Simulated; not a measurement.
Computed with an electronic-structure code, DFT PBE, scalar-relativistic, plane waves, PAW. Cutoff 420 eV, Γ-centred meshes of about 0.25 Å⁻¹ or finer for metals and 0.3 Å⁻¹ for insulators (2π included), Gaussian smearing. These runs have no spin polarisation.

Temperature and zero-point effects are left out.

Compare these two cells of Ni₂Te₂O, each relaxed at this level.

A.

Space group I4/mmm (No. 139). a = 3.895 Å, b = 3.895 Å, c = 11.674 Å, α = 90.00°, β = 90.00°, γ = 90.00°
```csv
atom,site,symmetry,x,y,z
Ni,4c,mmm.,0.0000,0.5000,0.0000
Te,4e,4mm,0.5000,0.5000,0.3420
O,2b,4/mmm,0.5000,0.5000,0.0000
```

B.

Space group P4/mmm (No. 123). a = 3.935 Å, b = 3.935 Å, c = 6.854 Å, α = 90.00°, β = 90.00°, γ = 90.00°
```
atom  site  symmetry       x       y       z
  Ni    2f      mmm. 0.0000  0.5000  0.0000
  Te    2g       4mm  0.0000  0.0000  0.7423
   O    1c     4/mmm  0.5000  0.5000  0.0000
```

Question: Which form is favoured at zero pressure, and by what margin per atom?

Answer: A is lower, by 26 meV/atom. A has space group I4/mmm (No. 139), 17.7 Å³/atom and no gap on its mesh; B has space group P4/mmm (No. 123), 21.2 Å³/atom and no gap. Counting O or Te atoms around Ni (for each partner element, those within 1.25 times its shortest distance or 1.15 times the sum of covalent radii, where it is the nearest in units of that sum or under 1.3), A and B both have Ni 6. The denser one is the lower, and pressure would at first widen the difference. Both come from trial cells of a structure search.

The k mesh leaves some 4 meV/atom of noise in the energy of each metallic cell. These runs have no spin–orbit coupling, which can matter for Te. No Hubbard U is applied to the 3d shell of Ni. Trial moments fell under 0.15 μB along the way in I4/mmm and P4/mmm; another start might hold them. A has imaginary phonons (to 80i cm⁻¹ on its k mesh, which matters in a metal), so it may be a saddle point. A kick in its own cell came back all the same. Other cells relaxed within their symmetry can be saddle points.

Wall-clock times, where recorded: PBE cell relaxation (4 runs, 5 atoms), 25 s to 3.8 min each on one thread; PBE phonon run, 13 min on 3 threads. They ran on Intel Xeon Platinum 8259CL (Skylake/Cascade Lake). Launch command of the longest: `dft run input.yaml --threads 3 --pin off --max-ram 7680MiB --backend cpu --events-out ev --progress --plain --runs-dir out`. This isn't a like-for-like benchmark. The hosts were shared, so the times are rough. The program was a development build.
